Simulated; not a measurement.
Method: DFT PBE, scalar-relativistic, plane waves, PAW. All cells share a 420 eV cutoff and Γ-centred k meshes spaced at most about 0.3 Å⁻¹ (about 0.25 or finer for metals, 2π included). No spin polarisation in the final relaxations.

All energies are static (0 K, no zero-point motion). All come from trial cells, and lower structures may exist.

Question: Which of these relaxed structures of IrRh2 is the lowest in energy?
A. Space group P6_3/mmc (No. 194), hexagonal, a = 2.732 Å, c = 13.224 Å. Ir has 6 Rh at 2.70 Å and 6 Ir at 2.73 Å; Rh is surrounded by 3 Ir at 2.70 Å and 9 Rh at 2.73 Å.
B. Space group P-3m1 (No. 164), trigonal, a = 2.717 Å, c = 6.658 Å. Ir is surrounded by 6 Rh at 2.71 Å and 6 Ir at 2.72 Å; Rh is surrounded by 3 Ir at 2.71 Å and 9 Rh at 2.72–2.73 Å.

Answer: B. It has Ir and Rh ordered on fcc sites, space group P-3m1 (No. 164); the next, A, with Ir and Rh ordered on hcp sites, space group P6_3/mmc (No. 194), lies 44 meV/atom higher. Counting all near atoms (those within 1.25 times the shortest distance at each site), the lowest and the next both have Ir 12, Rh 12.

These runs have no spin–orbit coupling, which can matter for Ir. Cells relaxed within their symmetry can be saddle points. Some structure types and database cells were kept out of the candidates from the start, so a known form may be missing.

Cost: of two of the runs behind this (PBE cell relaxation; inputs of 3 to 6 atoms), the shorter needed 2 min of wall time and the longer 4 min, on one thread of Intel Xeon Platinum 8259CL (Skylake/Cascade Lake). Launch command: `dft run input.yaml --threads 1 --pin off --max-ram 2560MiB --backend cpu --events-out ev --progress --plain --runs-dir out`. The hosts were shared with other jobs. The program was a development build.
